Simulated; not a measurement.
# Is this structure of NiO stable?

Atoms and cell were relaxed at zero pressure (-4.4 % in volume from the start). The relaxed cell:

```yaml
crystal:
  lattice:
    - [4.18327, 2.08264, 2.08264]
    - [2.08264, 4.18327, 2.08264]
    - [2.08264, 2.08264, 4.18327]
  atoms:
    - { symbol: Ni, position: [0.00000, 0.00000, 0.00000] }
    - { symbol: Ni, position: [0.50000, 0.50000, 0.50000] }
    - { symbol: O, position: [0.25000, 0.25000, 0.25000] }
    - { symbol: O, position: [0.75000, 0.75000, 0.75000] }
```

Space group R-3m (No. 166); conventional cell a = 2.971 Å, b = 2.971 Å, c = 7.230 Å, α = 90.00°, β = 90.00°, γ = 120.00°.

Computed with plane-wave PAW DFT: PBE, 420 eV cutoff, 7×7×7 Γ-centred mesh, fermi-dirac occupations of width 0.100 eV. Spin: collinear; no U, no spin-orbit coupling. Moments: Ni1 up, Ni2 down.

Q: Where does it lie against the elements?

A: -0.625 eV an atom at 0 K against the elements' lowest computed crystals and the free molecules of gases, with no empirical correction.

Q: Does it lie on the convex hull?

A: Among the phases that we computed and relaxed alike, the lowest mixture with other formulas is 12 % Ni + 88 % Ni3O4 (shares of atoms). The cell lies 17 meV an atom above it, too near to call.

The start was: a known structure type with other elements put in, at an estimated volume. An invented cell need not be a known compound.

Caveats: differences under 20 meV an atom lie within the error of meshes and cutoff; the k mesh is coarse if the cell is a metal; the relaxation keeps the start's symmetry, so a distorted cell may lie lower.

Time and hardware: the run behind this (4 atoms in its input) took 40 s of wall time on 2 threads (processor not recorded). The command was `dft run input.yaml --threads 2 --pin off --max-ram 4096MiB --backend cpu --events-out ev --progress --plain --runs-dir out`. The program was a development build.
